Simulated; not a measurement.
The calculation used DFT PBE, scalar-relativistic, plane waves, PAW. All cells share a 420 eV cutoff and Γ-centred k meshes spaced at most about 0.3 Å⁻¹ (2π included). No spin polarisation.

Each guess is relaxed in cell and atoms at zero pressure, on a coarse mesh first where it starts far from rest and then on a converged one. The steps can't lower the symmetry of the start, but it can rise. Energies are static (0 K, no zero-point motion).

Two unrelaxed guesses for MgZn2O3:

A.

```yaml
crystal:
  lattice:
    - [-1.63006, 1.63006, 6.91578]
    - [1.63006, -1.63006, 6.91578]
    - [1.63006, 1.63006, -6.91578]
  atoms:
    - { symbol: Mg, position: [0.00000, 0.00000, 0.00000] }
    - { symbol: Zn, position: [0.66667, 0.66667, 0.00000] }
    - { symbol: Zn, position: [0.33333, 0.33333, 0.00000] }
    - { symbol: O, position: [0.83333, 0.83333, 0.00000] }
    - { symbol: O, position: [0.50000, 0.50000, 0.00000] }
    - { symbol: O, position: [0.16667, 0.16667, 0.00000] }
```

B.

```yaml
crystal:
  lattice:
    - [-1.63006, 1.63006, 6.91578]
    - [1.63006, -1.63006, 6.91578]
    - [1.63006, 1.63006, -6.91578]
  atoms:
    - { symbol: Mg, position: [0.50000, 0.50000, 0.00000] }
    - { symbol: Zn, position: [0.83333, 0.83333, 0.00000] }
    - { symbol: Zn, position: [0.16667, 0.16667, 0.00000] }
    - { symbol: O, position: [0.00000, 0.00000, 0.00000] }
    - { symbol: O, position: [0.66667, 0.66667, 0.00000] }
    - { symbol: O, position: [0.33333, 0.33333, 0.00000] }
```

Problem. Which guess leads to the lower structure, and by how much?

Solution. Both fall into one structure. A: I4/mmm at 12.3 Å³/atom → I4/mmm at 10.0 Å³/atom; B: I4/mmm at 12.3 Å³/atom → I4/mmm at 10.0 Å³/atom. Conventional cell: a = 3.048 Å, c = 12.900 Å. Around Mg lie 6 O at 2.13–2.16 Å; around Zn lie 6 O at 2.16 Å; O on a site of symmetry 4/mmm is surrounded by 4 Mg at 2.16 Å and 2 Zn at 2.16 Å; O on a site of symmetry 4mm is surrounded by 1 Mg at 2.13 Å and 5 Zn at 2.16 Å.

```cif
data_structure
_symmetry_space_group_name_H-M 'I4/mmm'
_symmetry_Int_Tables_number 139
_cell_length_a 3.0482
_cell_length_b 3.0482
_cell_length_c 12.9000
_cell_angle_alpha 90.000
_cell_angle_beta 90.000
_cell_angle_gamma 90.000
_cell_volume 119.86
loop_
_atom_site_label
_atom_site_type_symbol
_atom_site_symmetry_multiplicity
_atom_site_Wyckoff_symbol
_atom_site_fract_x
_atom_site_fract_y
_atom_site_fract_z
_atom_site_occupancy
Mg1 Mg 2 a 0.00000 0.00000 0.00000 1
Zn1 Zn 4 e 0.00000 0.00000 0.33267 1
O1 O 2 b 0.50000 0.50000 0.00000 1
O2 O 4 e 0.50000 0.50000 0.33461 1
```

Ends held by symmetry can be saddle points. This end isn't the lowest form computed: that has Mg and Zn ordered on wurtzite sites, space group Cmc2_1 (No. 36) and lies 83 meV/atom below it. Some types were kept out of the candidates beforehand, so the set may lack a known form.
